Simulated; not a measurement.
## Property card of a BN sheet

It was reached by relaxing an invented guess, and it needn't be the stable form of this composition.

All numbers below come from DFT PBE+D3(BJ), scalar-relativistic, plane waves, PAW. Settings: cutoff 420 eV, Γ-centred mesh 12×12×1 on the computed 4-atom cell, Gaussian smearing of 0.02 eV; no spin polarisation.

Only a and b repeat, and vacuum parts the sheet from its images along c.

```
B N
1.0
     2.50745    0.00000    0.00000
    -1.25373    2.17152    0.00000
     0.00000    0.00000   31.12454
B N
2 2
Cartesian
  0.0000 0.0000 7.3123
  0.0000 0.0000 10.6877
  1.2537 0.7238 7.3114
  0.0000 1.4477 10.6886
```

Energies over the elements count from the elements' standard structures at the same level (N₂ as a molecule), with no fitted energy shifts.

| Item | Value |
| --- | --- |
| Layer group | p-3m1 (No. 72) |
| In-plane cell | a = 2.507 Å, b = 2.507 Å, γ = 120.0° |
| Area per atom | 1.36 Å² |
| Thickness between the outermost nuclei | 3.38 Å |
| Formation energy | −1.243 eV/atom |
| Band gap over mesh and path | 4.16 eV |
| Löwdin character of the top 1 eV of the valence band | N 2p 88 %, B 2p 11 % |
| Löwdin character of the lowest 1 eV of the conduction band | B 2p 74 %, N 2p 12 %, unprojected 10 % |
| Bader charges (e) | B1 2.22, B2 2.22, N3 -2.22, N4 -2.22 |

Levels along Γ–M–K–Γ, in eV from a zero inside the gap, sorted by energy at each point. Points in fractions of the primitive reciprocal vectors: Γ (0.000 0.000 0.000), M (0.500 0.000 0.000), K (0.333 0.333 0.000).
```csv
point,"k (1/Å, with 2π)",band 5,band 6,band 7,band 8,band 9,band 10,band 11
Γ,0.000,-3.41,-3.41,-3.41,-3.41,2.71,3.20,4.11
-,0.723,-6.16,-5.30,-5.03,-5.01,4.65,5.00,5.91
M,1.447,-6.21,-6.19,-3.01,-2.98,2.43,3.04,7.52
-,1.864,-7.57,-7.52,-2.66,-2.60,2.39,3.16,9.28
K,2.282,-9.29,-9.17,-2.08,-2.08,2.08,3.13,10.31
-,3.117,-6.00,-5.97,-5.66,-4.84,5.31,5.47,5.71
Γ,3.953,-3.41,-3.41,-3.41,-3.41,2.71,3.20,4.11
```

The last run used a 12×12×1 mesh for its 4-atom cell and Gaussian smearing of 0.02 eV. Kohn–Sham gaps at this level usually fall short of measured ones.

Timing: one of the runs behind this, the PBE+D3(BJ) single point (4 atoms in its input), took 82 s (wall time) on one thread of Intel Xeon at 2.7 GHz, with a peak memory of 0.42 GiB. Launch command: `dft run input.yaml --threads 1 --pin off --max-ram 2560MiB --backend cpu --events-out ev --progress --plain --runs-dir out`. The host was shared, so the time is rough. The program was a development build.
